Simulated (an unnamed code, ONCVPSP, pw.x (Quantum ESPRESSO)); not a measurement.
# boron (B): does the ONCV potential hold in the solid?

ONCVPSP 4.0.1.1 (patched build) input, shortened (lines: element, Z, core and valence counts, functional; n l f; lmax; l rc ep ncon nbas qcut; lloc lpopt rc5 dvloc0; l nproj debl; icmod fcfact rcfact), PBEsol, scalar-relativistic:

```
  B 5.00    1    2  -116133      upf
    1    0    2.00
    2    0    2.00
    2    1    1.00
    1
    0    1.65    0.00    3    6    5.00
    1    1.95    0.00    4    7    3.40
    4    5    1.30    0.00
    0    2    1.40
    1    1    1.80
    0    0.00    0.00
```

Atomic tests: cutoffs needed: 29 Ha and 38 Ha (the cutoffs (Ha) at which the residual kinetic energy of the hardest occupied pseudo-wave falls to 1 and 0.1 mHa per electron); ghost test: no bound ghost flagged; no localised positive-energy state flagged; largest excitation error: +133 meV (all-electron minus pseudo) for 2s1 2p0, out of 4 test configurations.

Crystal test: fcc B in pw.x 7.5, no spin, 18³ k-points, Fermi–Dirac smearing 0.01 Ry, cutoffs 90/360 Ry. The reference is all-electron LAPW (unnamed code) with the same functional, mesh and smearing; V0 and B0 come from Birch–Murnaghan fits to the pressures at five volumes. Errors are pseudo minus all-electron; Δ is the rms difference of the E(V) curves that follow from these fits, minima aligned, over ±6 % about the mean V0. Mesh and smearing are coarse, so the numbers serve the comparison and aren't converged zero-temperature values; the lattice is a test structure that the element need not adopt.

All-electron: a0 = 2.856 Å (V0 = 5.83 Å³/atom), B0 = 278.7 GPa.

How far does the potential miss the all-electron equation of state?

mean pressure error (GPa): -3.80; a0 (Å): 2.843; a0 error (%): -0.47; B0 error (%): -2.4; Δ (meV/atom): 5.0.

```json
{"V (Å³/atom)": "5.544", "P all-electron (GPa)": "15.12", "P pseudo (GPa)": "10.23"}
{"V (Å³/atom)": "5.690", "P all-electron (GPa)": "6.84", "P pseudo (GPa)": "2.57"}
{"V (Å³/atom)": "5.836", "P all-electron (GPa)": "-0.51", "P pseudo (GPa)": "-4.24"}
{"V (Å³/atom)": "5.982", "P all-electron (GPa)": "-7.04", "P pseudo (GPa)": "-10.29"}
{"V (Å³/atom)": "6.128", "P all-electron (GPa)": "-12.83", "P pseudo (GPa)": "-15.66"}
```

At the middle volume, how do free energy and pressure move when the wave cutoff is lowered (ecutrho kept at four times it)?

| cutoff (Ry) | shift of F (meV/atom) | shift of P (GPa) |
| --- | --- | --- |
| 40 | +100.0 | +1.03 |
| 54 | +84.8 | -1.45 |
| 72 | +10.4 | -2.31 |

The run at the middle volume (195 k-points, 5 iterations) took about 8.5 s on one core of a shared host (Intel(R) Xeon(R) Platinum 8259CL CPU @ 2.50GHz, 96 threads, 755 GiB, load 30).
